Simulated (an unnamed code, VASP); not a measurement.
Two plane-wave programs on TiNi

```
CELL_PARAMETERS angstrom
2.94496 0.00000 0.00000
0.00000 2.94496 0.00000
0.00000 0.00000 2.94496
ATOMIC_POSITIONS crystal
Ni 0.00000 0.00000 0.00000
Ti 0.50000 0.50000 0.50000
```

The cell was built by a generator and needn't be a form met in nature.

Alike in both runs: task single point; functional PBE; k mesh 11 × 11 × 11; no spin polarisation.

|  | VASP | unnamed code |
| --- | --- | --- |
| version | VASP 6.6.1 | unnamed code |
| potentials or method | VASP PAW PBE potentials, release 64 (Ni, Ti_sv) | PAW plane waves |
| plane-wave cutoff (eV) | 520 | 420 |
| occupations | fermi-dirac, width 0.1 eV | fermi-dirac |
| valence electrons in the cell | 22 | 30 |

The unnamed code gave:

```
pressure (GPa) : 12.5
```

**Question.** Which values does VASP return?

**Answer.** Pressure (GPa): 12.1.

The two sets of potentials don't hold the same shells in valence.

Spin polarisation is off, so any magnetic state and its effect on volume and gap are missing.
